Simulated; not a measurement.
Computed with DFT PBE, scalar-relativistic, plane waves, PAW. Settings: cutoff 420 eV, Γ-centred meshes spaced at most about 0.3 Å⁻¹, and about 0.25 Å⁻¹ or finer for metals (2π included), Gaussian smearing. No spin polarisation.

All energies are static (0 K, no zero-point motion).

Two relaxed structures of Zr3C:

1.

Space group I4/mmm (No. 139). a = 3.939 Å, b = 3.939 Å, c = 9.143 Å, α = 90.00°, β = 90.00°, γ = 90.00°
```tsv
atom	site	symmetry	x	y	z
Zr	4d	-4m2	0.0000	0.5000	0.2500
Zr	2b	4/mmm	0.5000	0.5000	0.0000
C	2a	4/mmm	0.0000	0.0000	0.0000
```

2.

Space group Pm-3m (No. 221). a = 4.095 Å, b = 4.095 Å, c = 4.095 Å, α = 90.00°, β = 90.00°, γ = 90.00°
```csv
atom,site,symmetry,x,y,z
Zr,3c,4/mm.m,0.0000,0.5000,0.5000
C,1a,m-3m,0.0000,0.0000,0.0000
```

Question: Which would you expect to be lower, and how large is the difference?

Answer: Cell 2 is lower, by 68 meV/atom. Cell 1 has the TiAl3 (D0_22) type, space group I4/mmm (No. 139), 17.7 Å³/atom and no gap on its mesh; cell 2 has the Cu3Au (L1_2) type, space group Pm-3m (No. 221), 17.2 Å³/atom and no gap. Counting Zr atoms around C (those within 1.25 times the shortest such distance or 1.15 times the sum of covalent radii, 1.27 where that leaves under three), cell 1 and cell 2 both have C 12. The denser one is the lower, and pressure would at first widen the difference. Even the lower one lies +0.69 eV/atom against the reference forms of the elements (uncorrected), so neither is stable at this level. Both come from invented guesses. The lowest form computed isn't among them: it has space group P6_3/mmc (No. 194), 17.3 Å³/atom and lies 282 meV/atom below the best shown.

Cells relaxed within their symmetry can be saddle points. Some candidate types were left out of the draw beforehand, so a known form may be missing.
